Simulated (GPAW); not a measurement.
The system is Si.

```
CELL_PARAMETERS angstrom
4.12095 0.00000 0.00000
-2.06047 3.56885 0.00000
0.00000 0.00000 2.65479
ATOMIC_POSITIONS crystal
Si 0.33333 0.66667 0.50000
Si 0.66666 0.33334 0.50000
```

The cell was built by a generator and needn't be a form met in nature.

* Program: GPAW 26.7.0
* Task: relaxation of cell and atoms
* Functional: PBEsol
* Dispersion: D3(BJ)
* Potentials or basis: PAW data sets generated in the run's folder for this functional
* Cutoff: 600 eV
* Basis: pw
* k mesh: 8 × 8 × 10
* Occupations: fermi-dirac, width 0.05 eV
* Spin: no spin polarisation

At the start: pressure -3.9 GPa; volume 19.52 Å³/atom.

Task: Where does the relaxation end?

Result: Over 4 steps the energy falls by 11.6 meV/atom and the volume is 18.63 Å³/atom (-4.6 %); space group P6/mmm (No. 191, to 0.05 Å).

The path:
| step | energy change (eV) | largest force (eV/Å) | pressure (GPa) | volume (Å³) |
| --- | --- | --- | --- | --- |
| 1 | 0.0000 | 0.0000 | -3.91 | 39.04 |
| 2 | -0.0089 | 0.0000 | -3.12 | 38.65 |
| 3 | -0.0231 | 0.0000 | 0.23 | 37.18 |
| 4 | -0.0232 | 0.0000 | 0.01 | 37.27 |

Final structure:
```
Si
1.0
     4.06432    0.00000    0.00000
    -2.03216    3.51980    0.00000
     0.00000    0.00000    2.60507
Si
2
Direct
  0.33333 0.66667 0.50000
  0.66666 0.33334 0.50000
```

Caveat: the real-space grid changes only in steps as the cell moves; pairwise dispersion overbinds metals, which lowers pressure and volume.

Cost: the PBEsol+D3(BJ) cell relaxation behind this (2 atoms in its input) took 92 s on one thread of Arm Neoverse V1. The host was shared with other jobs.
